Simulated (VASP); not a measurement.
Runs of VASP 6.6.1 on Ag. It takes space group Fm-3m (No. 225, cubic). Conventional cell: a = 4.101 Å, b = 4.101 Å, c = 4.101 Å, α = 90.00°, β = 90.00°, γ = 90.00°. Ag (site symmetry m-3m) has 12 Ag at 2.90 Å as nearest neighbours. The cell was built by a generator and needn't be a form met in nature.

```csv
task,cell,k mesh,cutoff (eV),mesh quality,gap on the mesh (eV),pressure (GPa),relaxed volume (Å³/atom)
single point,"Fm-3m, 17.24 Å³/atom",9 × 9 × 9,520,not flagged,none,0.1,-
relaxation of cell and atoms,relaxed,9 × 9 × 9,600,not flagged,none,-0.1,(a)
single point,"Pm-3m, 20.15 Å³/atom",6 × 6 × 6,520,coarse,none,-0.2,-
single point,"Pm-3m, 18.18 Å³/atom",6 × 6 × 6,520,coarse,none,10.8,-
relaxation of cell and atoms,relaxed,6 × 6 × 6,600,coarse,none,0.0,20.10
single point,"I4/mmm, 17.28 Å³/atom",26 × 26 × 26,520,not flagged,none,0.1,-
```

Alike in all rows: level r2SCAN; potentials or basis VASP PAW PBE potentials, release 64 (Ag); no spin polarisation; smearing gaussian 0.1 eV.

**Question.** Estimate the missing entries.

**Answer.** (a) 17.28.

Caveats: some runs use coarse meshes; the PAW data sets were made with another functional, which shifts forces and pressure a little.

A k mesh can miss the band edges, and the runs leave out spin-orbit coupling on Ag.

A gap of «none» marks a metal or a gap under the smearing width.

Wall times: r2SCAN single point (4 runs), 9.7 s to 12 min each; r2SCAN cell relaxation (2 runs), 34 s to 5.9 min each. They ran on one MPI rank of AMD EPYC 9R45 (Zen 5). Launch command: `mpirun -np 1 vasp_std > vasp.out`. This isn't a like-for-like benchmark. The hosts were shared, so the times are rough.
